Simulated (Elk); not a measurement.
MnF2 in Elk: the effect of functional

The system is MnF2.

```
Mn F
1.0
     0.00000    2.58850    2.58850
     2.58850    0.00000    2.58850
     2.58850    2.58850    0.00000
Mn F
1 2
Cartesian
  0.0000 0.0000 0.0000
  1.2943 1.2943 1.2943
  3.8828 3.8828 3.8828
```

Measurements of this composition are mostly on another form, of space group No. 136.

Alike in all runs:

```yaml
Program: Elk 11.2.3 (patched build)
Task: band structure
Potentials_or_basis: APW+lo
rgkmax: 8
k_mesh: 9 × 9 × 9
Occupations: fermi-dirac, width 0.05 eV
Spin: collinear spin, ferromagnetic start
Seed_fields_in_the_spheres: "[4.0, 0.0, 0.0] a.u."
```

| functional | gap on the mesh (eV) |
| --- | --- |
| LDA | ? |
| PBEsol | 1.70 |
| TB-mBJ | 5.41 |

**Question.** What does the run with functional LDA give?

**Answer.** gap on the mesh 1.60 eV.

Caveats: no other magnetic states were tried; a cell with one magnetic atom can't hold antiferromagnetic order, which such compounds often take; this is a model potential without an energy functional, so only levels have meaning (some runs); the moments came out against the seed fields (some runs); their overall sign has no meaning (some runs).

Wall time of the runs with 3 atoms in the input: PBEsol band structure, 90 s; LDA band structure, 96 s; TB-mBJ band structure, 6.9 min. They ran on 4 threads of Arm Neoverse V1. Launch command: `OMP_NUM_THREADS=4 elk`. The times give a sense of scale, and aren't a controlled comparison. The hosts were shared with other jobs, which can slow a run.
